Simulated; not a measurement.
# YSi2, relaxed

Wanted: the geometry at rest of YSi2 (a borrowed structure type, volume estimated), relaxing cell and atoms, and its electronic structure there.

All numbers below are computed with an electronic-structure code (DFT, r2SCAN, no spin polarisation, plane waves, PAW).

**1. Geometry**

Symmetry: P6/mmm, No. 191, hexagonal system. Conventional cell: a = 3.729 Å, b = 3.729 Å, c = 4.341 Å, α = 90.00°, β = 90.00°, γ = 120.00°. Y (site symmetry 6/mmm) is surrounded by 12 Si at 3.06 Å. Si (site symmetry -6m2) is surrounded by 3 Si at 2.15 Å and 6 Y at 3.06 Å.

The coordinates stand in the input below.

It starts from an earlier solution of the starting cell (checkpoint.read).

**2. The walk to rest**

Contents of input.yaml:

```yaml
crystal:
  lattice:
    - [1.864551, 3.229495, 0.0]
    - [-1.864551, 3.229495, 0.0]
    - [0.0, 0.0, 4.341138]
  atoms:
    - { symbol: "Y", position: [0.0, 0.0, 0.0] }
    - { symbol: Si, position: [0.3333, 0.3334, 0.5] }
    - { symbol: Si, position: [0.6666, 0.6667, 0.5] }
  symmetry: { tolerance: 0.0003 }
kpoints:
  mp_grid: { grid: [10, 10, 8], shift: [0, 0, 0] }
magnetization:
  spin_polarized: false
scf:
  occupations: { method: fermi_dirac }
  lower_state_search: "off"
hamiltonian:
  pseudopotentials: { kind: paw }
  xc: r2scan
basis:
  ecutwfc: 500
  fft_grid_basis: typed
relax:
  max_steps: 60
  cell: { p_target: 0.0 }
output:
  forces: true
  stress: true
  eigenvalues: true
  bader: true
  populations: true
  elf: true
  write_potential: true
  volumetric_format: npy
  dos:
    e_range: [-12, 8]
    de: 0.05
    projected: { site_lists: { Si: [Si], "Y": ["Y"] } }
  write_density: true
checkpoint:
  read: saved_state
```

Command:

```console
dft run input.yaml --threads 2 --pin off --max-ram 2560MiB --backend cpu --events-out ev --progress --plain --runs-dir out
```

The program printed (excerpt; [...] marks lines left out):

```text
Warning: the atoms were moved onto the symmetric positions of the space group found under crystal.symmetry.tolerance 3.0e-4 (fractional; no operation is sought that the atoms, as they stand in a round, miss by more than twice it, and no atom is moved by as much as it), and the run uses [...]
Warning: RAYON_NUM_THREADS=2 ignored (pool sized by the plan → 2); use --threads N
[...]
Pseudopotentials: kind: paw
Pseudopotential: Y, paw, valence charge 11, recommended cutoff 500 eV (meta_gga), Y.paw
Pseudopotential: Si, paw, valence charge 4, recommended cutoff 500 eV (meta_gga), Si.paw
Functional definition: r2SCAN
[...]
Crystal: 3 atoms, lattice volume = 52.281 Å³
Basis set: ecut = 500 eV, 1323 PW (Γ), exchange–correlation on 120×120×128 points (64 copies of the dense FFT grid, shifted against one another)
Bands: 14, of which v1, the nominal top of the filled ones, is band 10 counted from 1 (9 counted from 0)
Symmetry: 24 space group operations
Space group: P6/mmm (ITA 191), of the structure as read, at distance tolerance 1.1e-3 Å
k-points: 70 of 800
[...]
SCF iter   1: F=-5138.834463 eV  HF=-5138.834185 eV  |F-HF|=2.78e-4  |Δ(HF+E_count)|=         —  Δρ=1.28e-3  dr2=8.35e-4  dr2_τ=1.59e-4  ethr=4.36e-6  ⟨swp⟩=2.1  Hψ=8521  notcnv=0
[...]
relax step   1: F+E_penalty+E_count = -5138.83462130 eV  Δ(F+E_penalty+E_count) = +0.000e0 eV  max|allowed force component| = 6.168e-18 eV/Å  Δτ_max = 0.0000 Å  P = +16.742 GPa  Ω = 52.281 Å³  (6 SCF iters, dr2 threshold 1.00e-7 eV, accepted)
[...]
relax step   2: F+E_penalty+E_count = -5139.41330308 eV  Δ(F+E_penalty+E_count) = -5.787e-1 eV  max|allowed force component| = 1.480e-16 eV/Å  Δτ_max = 0.0000 Å  P = +4.435 GPa  Ω = 55.697 Å³  energy of the carried Pulay correction = -3.795e-4 eV  (6 SCF iters, dr2 threshold 3.00e-7 eV, accepted)
[...]
relax step   3: F+E_penalty+E_count = -5139.52540293 eV  Δ(F+E_penalty+E_count) = -1.121e-1 eV  max|allowed force component| = 9.252e-17 eV/Å  Δτ_max = 0.0000 Å  P = +3.591 GPa  Ω = 55.421 Å³  energy of the carried Pulay correction = -3.203e-4 eV  (6 SCF iters, dr2 threshold 3.00e-7 eV, accepted)
[...]
```

**3. More of the same log: semilocal partner**

The log, continued (excerpt; [...] marks lines left out):

```text
Basis set: ecut = 500 eV, 1497 PW (Γ), exchange–correlation on 120×120×128 points (64 copies of the dense FFT grid, shifted against one another)
[...]
SCF iter   1: F=-5139.549581 eV  HF=-5139.534798 eV  |F-HF|=1.48e-2  |Δ(HF+E_count)|=         —  Δρ=1.59e-3  dr2=1.24e-3  dr2_τ=7.66e-3  ethr=6.39e-6  ⟨swp⟩=1.8  Hψ=7371  notcnv=0
[...]
relax step   4: F+E_penalty+E_count = -5139.55045233 eV  Δ(F+E_penalty+E_count) = -2.505e-2 eV  max|allowed force component| = 3.084e-16 eV/Å  Δτ_max = 0.0000 Å  P = +0.482 GPa  Ω = 57.127 Å³  energy of the carried Pulay correction = -5.116e-4 eV  (5 SCF iters, dr2 threshold 3.00e-7 eV, accepted)
[...]
  F+E_penalty+E_count = -5139.55254539 eV   max|allowed force component| = 3.701e-17 eV/Å   (the final SCF, on the basis selected at the relaxed cell)
  cell:  # Å, volume = 57.3824 Å³
    - [2.0376272484340174, 3.5292739211744895, 0.0]
    - [-2.0376272484340174, 3.5292739211744895, 0.0]
    - [0.0, 0.0, 3.9896836315696698]
  atoms:
    - { symbol: Y, position: [-3.392197547164022e-17, -1.0970770732837696e-17, 0.0] }
    - { symbol: Si, position: [0.33333333333333337, 0.33333333333333337, 0.5000000000000001] }
    - { symbol: Si, position: [0.6666666666666667, 0.6666666666666667, 0.5000000000000001] }
--- Löwdin populations: 3 sites ---
  site symbol       q [e]
     0      Y     10.5722
     1     Si      4.1248
     2     Si      4.1248
  spilling = 0.009383 (of n_electrons = 19.000000)
--- Bader charges: 3 sites ---
  site symbol  charge [e]  shift [e]
     0      Y      1.6294     0.0000
     1     Si     -0.8147     0.0000
     2     Si     -0.8147     0.0000
  estimated error of the sums over rays = 4.6e-4 e
```

Run time: 65 s. Hardware: 2 threads of Arm Neoverse N1, shared host; peak memory 0.63 GiB.

The steps of the relaxation:

| step | energy from step 1 (eV/cell) | largest force component (eV/Å) | pressure (GPa) | volume (Å³) |
| --- | --- | --- | --- | --- |
| 1 | 0.0000 | 0.0000 | 16.74 | 52.28 |
| 2 | -0.5787 | 0.0000 | 4.43 | 55.70 |
| 3 | -0.6908 | 0.0000 | 3.59 | 55.42 |
| 4 | -0.7158 | 0.0000 | 0.48 | 57.13 |
| 5 | -0.7170 | 0.0000 | -0.05 | 57.41 |
| 6 | -0.7170 | 0.0000 | 0.00 | 57.38 |
| 7 | -0.7179 | 0.0000 | 0.01 | 57.38 |

Step 1 is the start. Step 7 repeats the geometry before on a plane-wave basis chosen anew for that cell, so the energy can jump there without any move; the table keeps such jumps.

| input's cell | before | after | change |
| --- | --- | --- | --- |
| a (Å) | 3.729 | 4.075 | +9.3 % |
| b (Å) | 3.729 | 4.075 | +9.3 % |
| c (Å) | 4.341 | 3.990 | -8.1 % |
| volume (Å³/atom) | 17.43 | 19.13 | +9.8 % |

**4. Total and projected density of states**

Counts of states in windows (eV from the Fermi level; tetrahedra), total and projected:

```csv
from,to,total,Si s,Si p,Y d
-4.5,-4.0,0.70,0.02,0.57,0.08
-4.0,-3.5,0.67,0.01,0.54,0.09
-3.5,-3.0,0.61,0.00,0.46,0.11
-3.0,-2.5,0.77,0.00,0.50,0.24
-2.5,-2.0,0.54,0.02,0.26,0.25
-2.0,-1.5,0.48,0.02,0.19,0.24
-1.5,-1.0,0.49,0.03,0.17,0.27
-1.0,-0.5,0.35,0.06,0.12,0.14
-0.5,0.0,0.77,0.17,0.30,0.22
0.0,0.5,0.81,0.12,0.32,0.29
0.5,1.0,0.55,0.09,0.20,0.20
1.0,1.5,0.74,0.09,0.22,0.33
```

The bands computed are complete only to about 2.1 eV above the Fermi level.

**5. Atomic charges**

By element, from the tables in the log (a charge is positive for electrons lost): Löwdin charges also hold the electrons that the projection spills.

```
element  atoms  Bader charge (e)  Bader volume (Å³)  Löwdin charge (e)
      Y      1             +1.63               15.5              +0.43
     Si      2             -0.81               20.9              -0.12
```

Löwdin charges rest on a small set of atomic orbitals that misses 0.9 % of the electrons, so they need not add up to the cell's charge and can differ from Bader's even in sign.

**6. Real-space fields**

Maps in the plane spanned by a and b at height 0.000 along c (axes of the input's cell), one cell: a runs left to right (12 points from zero), b bottom to top (12 points), 60° apart. These are the smooth PAW fields, not the true ones near the nuclei.

Valence density. Ten steps from '0' (0.07 e/Å³) to '9' (3.68 e/Å³), finer at the low end (step k begins (100^(k/10) - 1)/99 of the way up):
```
999630000369
898631000136
566531000013
133310000000
001100000000
000000000000
000000000110
100000001333
531000013566
863100013689
996300003699
998510001589
```

ELF. Ten even steps from '0' (0.06) to '9' (0.86):
```
889800110089
999810121018
588500122100
001000123210
000000122221
111111111111
012222100000
001232100010
500122100588
981012101899
898001100898
389500100598
```

Atoms within 0.2 Å of the plane, in fractions of a and b: Y at (1.00, 1.00).

Along short contacts, where the density is least:

| contact | length (Å) | minimum at (fraction) | density (e/Å³) | ELF |
| --- | --- | --- | --- | --- |
| Si2–Si3 | 2.353 | none clear | – | – |

**7. Summary of results**

```
                                                 quantity                                                                      value
                                                    moves                                                                          5
                                            energy gained                                                             239.0 meV/atom
                                             largest move                                                                     0.00 Å
                     space group (0.01 Å), before / after                                                            P6/mmm / P6/mmm
                                                     cell  a = 4.075 Å, b = 4.075 Å, c = 3.990 Å, α = 90.00°, β = 90.00°, γ = 60.00°
                                                   volume                                                     19.13 Å³/atom (+9.8 %)
                                      pressure at the end                                                                   0.01 GPa
                                                character                                                                      metal
density of states, mean within 0.25 eV of the Fermi level                                                        1.9 per eV per cell
                                            Bader charges                                                        Y +1.63, Si -0.81 e
```

In words: The volume grew by 9.8 %, and the atoms end where they began within the cell; the energy fell by 239.0 meV per atom. The shape changed more than that tells: the edges moved by +9, +9, -8 %. The run held to 24 symmetry operations, so a lower structure without them is not ruled out. Bands cross the Fermi level: a metal; within 0.25 eV of the Fermi level the density of states averages 1.9 per eV per cell, mostly Si p (39 %), Y d (34 %) and Si s (17 %). Y loses most charge (+1.63 e on average) and Si gains most (-0.81 e).
